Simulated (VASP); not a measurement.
**VASP inputs for AlAs (strained zincblende)**

INCAR

```
IBRION = -1
NSW = 0
NELM = 120
LWAVE = .FALSE.
LREAL = .FALSE.
LCHARG = .FALSE.
ISMEAR = -1
PREC = Accurate
ENCUT = 520
NBANDS = 11
GGA = PE
SIGMA = 0.02
EDIFF = 1E-7
ISIF = 2
LASPH = .TRUE.
```

KPOINTS

```
KPOINTS created by Atomic Simulation Environment
0
Gamma
8 8 8
0 0 0
```

KPOINTS_OPT

```
special points
7
Reciprocal
0.0000000000 0.0000000000 0.0000000000 1
-0.5000000000 -0.5000000000 0.0000000000 1
-0.3750000000 -0.3750000000 0.2500000000 1
-0.3750000000 0.0000000000 0.3750000000 1
0.0000000000 0.0000000000 0.5000000000 1
-0.5000000000 -0.2500000000 0.2500000000 1
0.0000000000 0.5000000000 0.5000000000 1
```

POSCAR

```
Al As
 1.0000000000000000
     0.0000000000000000    2.8389246376999999    2.8673138841000001
     2.8389246376999999    0.0000000000000000    2.8673138841000001
     2.8389246376999999    2.8389246376999999    0.0000000000000000
 Al  As
   1   1
Cartesian
  0.0000000000000000  0.0000000000000000  0.0000000000000000
  1.4194623188500000  1.4194623188500000  1.4336569420499998
```

VASP ran with the recommended PBE PAW datasets (8 valence electrons in the cell).

Question: What does this run give?

Answer: gap between bands v and c 1.44 eV; least direct gap 1.89 eV; pressure 1.3 GPa.

Band v is the last that the valence electrons fill when counted band by band, and c is the next. Levels in eV from the top of v:

```csv
point,v−1,v,c,c+1
Γ,0.00,0.00,1.89,4.23
X,-2.10,-2.10,1.48,2.34
K,-3.35,-1.81,2.21,4.87
L,-0.87,-0.79,2.05,4.61
W,-3.12,-2.78,4.33,5.56
```

Timing: the PBE single point behind this (2 atoms in its input) needed 25 s on one MPI rank of Intel Xeon Platinum 8488C. Command: `mpirun -np 1 vasp_std`. The host was shared with other jobs, which can slow a run.
